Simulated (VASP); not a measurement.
# Settings for B₂: zero-field splitting by spin-spin coupling

B₂, molecule in box, 2 atoms in the cell. PBEsol, spin-spin zero-field splitting; PAW potentials B (PBE set). VASP 6.6.1.

Wanted: D within 1 %.

Spin moment (muB): 2.

The series start from PRECFOCK: Accurate; Cutoff (eV): 400; Vacuum (Å): 8. Each series keeps the choices made before it, and each single choice may use up half of a tolerance. Times cover all steps of a run.

## PRECFOCK

| PRECFOCK | D (MHz) |
|---|---|
| Accurate | 7196 |
| Normal | 7196 |
| Fast | 7193 |

Chosen: Accurate.

## Cutoff (eV)

| Cutoff (eV) | D (MHz) |
|---|---|
| 300 | 7157 |
| 350 | 7188 |
| 400 | 7196 |
| 450 | 7195 |
| 520 | 7196 |
| 700 (reference) | 7196 |

Chosen: 350, the loosest value from which every tighter one stays within half of the tolerance.

## Vacuum (Å)

| Vacuum (Å) | D (MHz) | Time (s) |
|---|---|---|
| 6 | 7631 | 15 |
| 8 | 7188 | 30 |
| 10 | 7079 | 56 |
| 12 (reference) | 7041 | 113 |

Chosen: 12; the next looser run is off by more than half of the tolerance, so convergence isn't shown beyond this value.

## All choices together

| Input | D (MHz) |
|---|---|
| default cutoff and precision without LASPH, at the starting vacuum (naive) | 7206 |
| chosen settings | 7041 |
| reference settings throughout | 7049 |

The chosen settings stay within the tolerance of the reference run, but the reference itself isn't shown to be converged in: Vacuum (Å).

## The input

INCAR.step1:
```
SYSTEM = B
ALGO = Normal
EDIFF = 1E-6
EDIFFG = -0.01
ENCUT = 350
GGA = PS
IBRION = 2
ISMEAR = 0
ISPIN = 2
ISYM = 0
LASPH = .True.
LCHARG = .False.
LMAXMIX = 4
LORBIT = 11
LREAL = .False.
LWAVE = .True.
MAGMOM = 1 1
NBANDS = 9
NELM = 200
NSW = 40
NUPDOWN = 2
PREC = Accurate
SIGMA = 0.01
```

INCAR.step2:
```
SYSTEM = B
ALGO = Normal
EDIFF = 1E-7
ENCUT = 350
GGA = PS
ISMEAR = 0
ISPIN = 2
ISTART = 1
ISYM = 3
LASPH = .True.
LCHARG = .False.
LDMATRIX = .True.
LMAXMIX = 4
LORBIT = 11
LREAL = .False.
LWAVE = .False.
MAGMOM = 1 1
NBANDS = 9
NELM = 200
NUPDOWN = 2
PREC = Accurate
PRECFOCK = Accurate
SIGMA = 0.01
```

KPOINTS:
```
k-points
0
Gamma
  1 1 1
```

POSCAR.step1:
```
B
1.0
   12.0000000000      0.0000000000      0.0000000000
    0.0000000000     12.3000000000      0.0000000000
    0.0000000000      0.0000000000     14.2200000000
B
2
Direct
    0.5000000000      0.5000000000      0.4430379700
    0.5000000000      0.5000000000      0.5569620300
```

Commands (each step's output is kept before the next begins):
```
cat potpaw_PBE.64/B/POTCAR > POTCAR
cp INCAR.step1 INCAR
cp POSCAR.step1 POSCAR
mpirun -np 4 vasp_std > vasp.out
cp CONTCAR POSCAR
cp INCAR.step2 INCAR
mpirun -np 4 vasp_std > vasp.out
```

Limits: The spin-orbit part of D isn't included; images across the vacuum add a share that falls as the box grows.

The chosen input took VASP 6.6.1 113 s on 4 cores (Intel Xeon Platinum 8175M @ 2.50GHz (Skylake/Cascade Lake)), a shared host.
